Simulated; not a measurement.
## In4SbN3 (ordering on zincblende): the band gap by level of theory

All numbers come from a plane-wave code. No magnetic order and no zero-point or thermal motion; the cell was built from a prototype and may be hypothetical.

In4SbN3, ordered on the zincblende lattice (Pmm2) with 8 atoms a cell, relaxed with r2SCAN. It is orthorhombic, Pmm2 (No. 25); conventional cell a = 3.638 Å, b = 7.851 Å, c = 5.352 Å, 19.11 Å³ an atom. Around N lie 4 In at 2.19–2.28 Å; around In lie 3 N at 2.17–2.19 Å and 1 Sb at 2.75 Å; around N lie 4 In at 2.17–2.20 Å; around In lie 4 N at 2.20–2.23 Å; around Sb lie 4 In at 2.75–2.81 Å; around In lie 2 N at 2.28 Å and 2 Sb at 2.81 Å.

```
N In Sb
1.0
     3.63764    0.00000    0.00000
     0.00000    7.85148    0.00000
     0.00000    0.00000    5.35163
N In Sb
3 4 1
Direct
  0.00000 0.21818 0.01009
  0.50000 0.00000 0.50893
  0.00000 0.78182 0.01009
  0.50000 0.20238 0.78427
  0.00000 0.00000 0.27745
  0.50000 0.79762 0.78427
  0.00000 0.50000 0.11237
  0.50000 0.50000 0.51252
```

Relaxed lattice by functional, symmetry kept:
```csv
functional,k mesh,a (Å),b (Å),c (Å),volume (Å³/atom)
PBE,6×4×4,3.668,7.965,5.396,19.71
r2SCAN,6×4×4,3.638,7.851,5.352,19.11
```

Gaps on the r2SCAN cell, each the least over its mesh and the special points:
```
  level  k mesh             gap (eV)  kind  edges  least direct gap (eV)        rough cost
    PBE   8×4×6  none (overlap 1.42)     –      –                      –  120 core-seconds
PBE+SOC   8×4×6  none (overlap 1.39)     –      –                      –    8 core-minutes
 r2SCAN   8×4×6  none (overlap 1.39)     –      –                      –  2.7 core-minutes
```
All runs use a smearing of 0.02 eV.
Wave cutoffs: 420 eV, 500 eV (r2SCAN).
Points off the special ones are mesh points or PBE's searched band edges, reused at the other levels.
Costs come from shared machines and give only the order; PBE's includes the band path. The runs had 4 threads of Arm Neoverse V1, on a shared host.

With r2SCAN the bands overlap by 1.39 eV (counted from 1, band 41 peaks at Z and band 42 bottoms out at U): no gap. With PBE+SOC the bands overlap by 1.39 eV (counted from 1, band 82 peaks at Z–U (0.10 of the way from Z) and band 83 bottoms out at U): no gap.

No level opens a gap, but no hybrid is among them, and semilocal functionals can close a real gap.

Only the levels marked +SOC include spin-orbit coupling.

Where bands overlap the cell is a metal at that level, and these k meshes limit energies, forces and stress.
